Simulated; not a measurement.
Level of theory: DFT PBE, scalar-relativistic, plane waves, PAW. All cells share a 420 eV cutoff and Γ-centred k meshes spaced at most about 0.3 Å⁻¹ (about 0.25 or finer for metals, 2π included). No spin polarisation.

Formation energies are uncorrected and refer to the elements' standard structures at the same level.

All energies are static (0 K, no zero-point motion). The comparison covers the computed candidates alone. Kohn–Sham gaps at this level usually fall short of measured ones. The reference forms of S and Se are held partly by dispersion forces, which this level lacks.

A search for Zn2SeS gave 9 distinct relaxed structures, 2 of them from databases. Coordination counts S or Se atoms around Zn (for each partner element, those within 1.25 times its shortest distance or 1.15 times the sum of covalent radii, where it is the nearest in units of that sum or under 1.3; a plus sign parts groups by distance over the sum of covalent radii). Cells relaxed within their symmetry can be saddle points.

Question: Which structure of Zn2SeS came out lowest?

Answer: The one with Se and S ordered on zinc blende sites, space group I-42d (No. 122), reached from: chalcopyrite type (I-42d). It has a = 5.588 Å, c = 11.164 Å, 21.8 Å³/atom, a gap of 1.54 eV on the mesh. Zn is surrounded by 2 S at 2.37 Å and 2 Se at 2.47 Å; Se is surrounded by 4 Zn at 2.47 Å; S has 4 Zn at 2.37 Å. Its energy over the elements is −0.762 eV/atom. It lies below the elements, which doesn't yet make it stable against other compounds or structures. It is an invented cell; the lowest one relaxed from a database has Se and S ordered on zinc blende sites, space group P-4m2 (No. 115) and lies 4 meV/atom higher.

```
Zn Se S
1.0
    -2.79424    2.79424    5.58191
     2.79424   -2.79424    5.58191
     2.79424    2.79424   -5.58191
Zn Se S
4 2 2
Cartesian
  1.4900 1.3971 1.3955
  1.3971 4.0985 -1.3955
  1.3042 1.3971 6.9774
  1.3971 -1.3042 4.1864
  0.0000 0.0000 0.0000
  0.0000 2.7942 2.7910
  0.0000 0.0000 5.5819
  2.7942 0.0000 2.7910
```

Question: How much higher is the P3m1 structure with 35.9 Å³/atom and coordination Zn 3 (reached from: random cell)?

Answer: 245 meV/atom. Its gap on the mesh is 1.59 eV.

Question: How much higher is the I-4m2 structure with 19.2 Å³/atom and coordination Zn 2+4 (reached from: random cell)?

Answer: 0.48 eV/atom. It has no gap on its mesh.

Some structure types and database cells were kept out of the candidates from the start, so a known form may be missing.
